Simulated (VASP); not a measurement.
Here is a VASP 6.6.1 calculation.

Contents of INCAR:

```
PREC = Accurate
ENCUT = 520
EDIFF = 1E-7
ISMEAR = 0
SIGMA = 0.1
LREAL = False
LASPH = True
NELM = 60
ALGO = Normal
ISIF = 3
LWAVE = False
LCHARG = False
GGA = PE
IBRION = 2
NSW = 80
EDIFFG = -0.002
PSTRESS = 180.0
```

KPOINTS

```
Automatic mesh
0
Gamma
  14 14 14
```

File POSCAR:

```
CdO                                     
1.0
    2.8364131118     -0.0000000000     -0.0000000000
   -0.0000000000      2.8364131118     -0.0000000000
    0.0000000000      0.0000000000      2.8364131118
  Cd              O             
     1     1
Direct
     0.0000000000000000    0.0000000000000000    0.0000000000000000
     0.5000000000000000    0.5000000000000000    0.5000000000000000
```

Potentials or basis: VASP PAW PBE potentials, release 64 (Cd, O).

Launch:

```sh
$ cat potpaw_PBE.64/Cd/POTCAR potpaw_PBE.64/O/POTCAR > POTCAR
$ mpirun -np 1 vasp_std > vasp.out
```

**Question.** What does it give for the space group after relaxing (to 0.05 Å)?

**Answer.** Pm-3m (No. 221).

**Question.** Predict the relaxed volume.

**Answer.** 11.42 Å³/atom.

**Question.** What does it give for the relaxed cell?

**Answer.** a = 2.838 Å, b = 2.838 Å, c = 2.838 Å, α = 90.00°, β = 90.00°, γ = 90.00°.

**Question.** Estimate the band gap on the k mesh.

**Answer.** None (metal or under the smearing width).

The path:
| step | energy change (eV) | largest force (eV/Å) | pressure (GPa) | volume (Å³) |
| --- | --- | --- | --- | --- |
| 1 | 0.0000 | 0.0000 | 18.25 | 22.82 |
| 2 | -0.0066 | 0.0000 | 17.71 | 22.88 |
| 3 | -0.0030 | 0.0000 | 18.01 | 22.85 |

Caveat: the cell is relaxed towards a set pressure, so the enthalpy falls and the energy may rise.

Timing: the PBE cell relaxation behind this (2 atoms in its input) took 40 s of wall time on one MPI rank of Intel Xeon Platinum 8259CL (Skylake/Cascade Lake). The host was shared with other jobs.
